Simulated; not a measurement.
Calculated with an electronic-structure code: YTiGe, relaxation

Launch command:

```bash
dft run input.yaml --threads 2 --pin off --max-ram 3584MiB --backend cpu --events-out ev --progress --plain --runs-dir out
```

Input:

```yaml
crystal:
  lattice:
    - [4.069456, 0.0, 0.0]
    - [0.0, 4.069456, 0.0]
    - [0.0, 0.0, 7.781092]
  atoms:
    - { symbol: Ti, position: [0.75, 0.25, 0.0] }
    - { symbol: Ti, position: [0.25, 0.75, 0.0] }
    - { symbol: "Y", position: [0.25, 0.25, 0.65] }
    - { symbol: "Y", position: [0.75, 0.75, 0.35] }
    - { symbol: Ge, position: [0.25, 0.25, 0.222] }
    - { symbol: Ge, position: [0.75, 0.75, 0.778] }
  symmetry: { tolerance: 0.0003 }
kpoints:
  mp_grid: { grid: [8, 8, 5], shift: [0, 0, 0] }
magnetization:
  spin_polarized: false
scf:
  occupations: { method: methfessel_paxton, width: 0.0883 }
  lower_state_search: "off"
hamiltonian:
  pseudopotentials: { kind: paw }
  xc: pbe
basis:
  ecutwfc: 420
  fft_grid_basis: typed
relax:
  max_steps: 80
  cell: { p_target: 20.0 }
output:
  forces: true
  stress: true
  eigenvalues: true
  bader: true
  populations: true
  elf: true
  write_potential: true
  volumetric_format: npy
  dos:
    e_range: [-12, 8]
    de: 0.05
    projected: { site_lists: { Ge: [Ge], Ti: [Ti], "Y": ["Y"] } }
checkpoint:
  read: saved_state
```

Origin of the cell: a known structure type with other elements, at an estimated volume, so it need not be a known compound.

The saved state is a converged single point of the same cell.

Output (shortened):

```
SCF iter   1: F=—  HF=-21290.735377 eV  Δρ=2.81e-3  dr2=4.36e-2
SCF iter   2: F=—  HF=-21290.734013 eV  S|Δr|=    0.00e0  Δρ=8.43e-4  dr2=3.30e-3
SCF iter   3: F=—  HF=-21290.733925 eV  S|Δr|=    0.00e0  Δρ=2.78e-4  dr2=1.04e-4
SCF iter   4: F=—  HF=-21290.733927 eV  S|Δr|=    0.00e0  Δρ=6.18e-5  dr2=5.08e-6
SCF iter   5: F=—  HF=-21290.733982 eV  S|Δr|=    0.00e0  Δρ=2.90e-5  dr2=1.33e-6
SCF iter   6: F=—  HF=-21290.733982 eV  S|Δr|=    0.00e0  Δρ=9.06e-6  dr2=1.85e-7
SCF iter   7: F=-21290.733982 eV  HF=-21290.733982 eV  S|Δr|=    0.00e0  Δρ=2.82e-6  dr2=1.89e-8
relax step   1: F+E_penalty+E_count = -21290.733982 eV  Δ(F+E_penalty+E_count) = +0.000e0 eV  max|allowed force component| = 9.699e-1 eV/Å  Δτ_max = 0.0000 Å  P = -0.417 GPa  Ω = 128.859 Å³ […]
relax step   2: F+E_penalty+E_count = -21290.179443 eV  Δ(F+E_penalty+E_count) = +5.545e-1 eV  max|allowed force component| = 9.484e-1 eV/Å  Δτ_max = 0.1010 Å  P = +16.067 GPa  Ω = 111.201 Å³ […]
relax step   3: F+E_penalty+E_count = -21289.595467 eV  Δ(F+E_penalty+E_count) = +5.840e-1 eV  max|allowed force component| = 3.934e-1 eV/Å  Δτ_max = 0.0944 Å  P = +22.895 GPa  Ω = 105.618 Å³ […]
relax step   4: F+E_penalty+E_count = -21289.905280 eV  Δ(F+E_penalty+E_count) = -3.098e-1 eV  max|allowed force component| = 5.681e-2 eV/Å  Δτ_max = 0.0432 Å  P = +19.753 GPa  Ω = 107.812 Å³ […]
relax step   5: F+E_penalty+E_count = -21289.885109 eV  Δ(F+E_penalty+E_count) = +2.017e-2 eV  max|allowed force component| = 3.471e-3 eV/Å  Δτ_max = 0.0075 Å  P = +20.002 GPa  Ω = 107.645 Å³ […]
relax step   6: F+E_penalty+E_count = -21289.882092 eV  Δ(F+E_penalty+E_count) = +3.017e-3 eV  max|allowed force component| = 2.961e-3 eV/Å  Δτ_max = 0.0000 Å  P = +20.014 GPa  Ω = 107.645 Å³  stress off target by 5.11e-2 GPa […]
relax step   7: F+E_penalty+E_count = -21289.883357 eV  Δ(F+E_penalty+E_count) = -1.266e-3 eV  max|allowed force component| = 1.658e-4 eV/Å  Δτ_max = 0.0003 Å  P = +19.998 GPa  Ω = 107.655 Å³ […]
relax step   8: F+E_penalty+E_count = -21289.883359 eV  Δ(F+E_penalty+E_count) = -1.899e-6 eV  max|allowed force component| = 1.626e-4 eV/Å  Δτ_max = 0.0000 Å  P = +19.998 GPa  Ω = 107.655 Å³  stress off target by 1.19e-2 GPa […]
SCF 8 converged in 4 iterations: F = -21289.883359 eV  dr2 = 1.15e-11
basis re-selected at this cell: Δ(F+E_penalty+E_count) = -1.899e-6 eV, ΔP = -0.000 GPa vs the last step (what re-selecting the basis moved, of the pressure what is left beyond the Pulay corre […]
SCF converged after 4 iterations
Stability not checked: this state was not tested for a lower state beside it, because cold or Methfessel-Paxton smearing, or corrected tetrahedra, fill the levels in a way that the test cannot read (fill_not_monotonic; […]
Free energy (F): -21289.883359 eV
Harris-Foulkes:  -21289.883359 eV  (|F-HF|=7.28e-12)
Internal energy: -21289.884458 eV  (E = F + TS)
E sigma→0 (E₀):  -21289.883634 eV
Entropy (-TS):   0.001098 eV (0.183 meV/atom)
Fermi energy:    14.000406 eV
--- Per-component energies (eV) ---
  E_band       = -541.532185
  E_kinetic    = 1404.883724
  E_local      = -7254.500119  (includes V_loc(G=0)·N_el)
  E_nonlocal   = 955.406756
  E_hartree    = 3108.764653
  E_xc         = -704.711545
  E_vxc        = -787.441624  (∫ρ·V_xc dr)
  E_paw        = -11787.676016  (= ΣΔE_a)
  E_vpaw       = -1077.411053  (= ΣTr[D̂ρ^β])
  E_aug_tail   = 0.000843  (compensation charges beyond the density's cutoff)
  E_ewald      = -7012.052754
  E_smearing   = 0.001098  (= −TS)
  Σ components = -21289.883359   (vs F -21289.883359, Δ=0.00e0)
--- Forces (eV/Å), atoms counted from 1 ---
  atom   1  Ti     0.000000     0.000000     0.000000
  atom   2  Ti     0.000000     0.000000    -0.000000
  atom   3  Y     -0.000000     0.000000    -0.000038
  atom   4  Y     -0.000000     0.000000     0.000038
  atom   5  Ge     0.000000     0.000000    -0.000163
  atom   6  Ge     0.000000     0.000000     0.000163
  max |Σ_I F_I| component: 4.34e-19 eV/Å
--- Stress (GPa, compression-positive) ---
       19.990498       0.000000       0.000000
        0.000000      19.990498       0.000000
        0.000000       0.000000      20.011900
  P = ⅓ Tr σ = 19.9976 GPa (199.976 kbar)
--- Relaxed structure (6 steps of the walk, 6 accepted, 2 SCFs on fresh bases) ---
  F+E_penalty+E_count = -21289.883359 eV   max|allowed force component| = 1.626e-4 eV/Å   (the final SCF, on the basis selected at the relaxed cell)
  cell:  # Å, volume = 107.6552 Å³
    - [3.845273, 0.0, 0.0]
    - [0.0, 3.845273, 0.0]
    - [0.0, 0.0, 7.280826]
  atoms:
    - { symbol: Ti, position: [0.750000, 0.25, 2.972e-19] }
    - { symbol: Ti, position: [0.25, 0.750000, 2.972e-19] }
    - { symbol: Y, position: [0.25, 0.25, 0.649625] }
    - { symbol: Y, position: [0.750000, 0.750000, 0.350375] }
    - { symbol: Ge, position: [0.25, 0.25, 0.248630] }
    - { symbol: Ge, position: [0.750000, 0.750000, 0.751370] }
--- Löwdin populations: 6 sites ---
  site symbol       q [e]
     0     Ti     11.5165
     1     Ti     11.5165
     2      Y     10.7870
     3      Y     10.7870
     4     Ge     14.5559
     5     Ge     14.5559
  spilling = 0.003799 (of n_electrons = 74.000000)
--- Bader charges: 6 sites ---
  site symbol  charge [e]  shift [e]
     0     Ti      0.6573     0.0027
     1     Ti      0.6573     0.0027
     2      Y      1.3281     0.0000
     3      Y      1.3281     0.0000
     4     Ge     -1.9854     0.0027
     5     Ge     -1.9854     0.0027
  estimated error of the sums over rays = 6.9e-4 e
```

Before:

Space group P4/nmm (No. 129); the run's cell has a = 4.069 Å, b = 4.069 Å, c = 7.781 Å, α = 90.00°, β = 90.00°, γ = 90.00°. Shortest distances: Ge–Ti 2.67 Å, Ti–Ti 2.88 Å, Ge–Y 3.05 Å, Ti–Y 3.40 Å.

After:

Space group P4/nmm (No. 129); the run's cell has a = 3.845 Å, b = 3.845 Å, c = 7.281 Å, α = 90.00°, β = 90.00°, γ = 90.00°. Shortest distances: Ge–Ti 2.64 Å, Ti–Ti 2.72 Å, Ge–Y 2.82 Å, Ti–Y 3.19 Å, Y–Y 3.48 Å.

```yaml
Enthalpy_lowered_by: 299.4 meV/atom
Volume_change: -16.45 %
Final_pressure: 20.00 GPa
Relaxation_steps_listed: 8
```

Caveats: no moments, though an odd count or open d shells may carry them; the relaxation held the start's symmetry, so the end may be a saddle point.

The run took 72 s of wall time on 2 CPU thread(s) of a shared host, from a saved density.
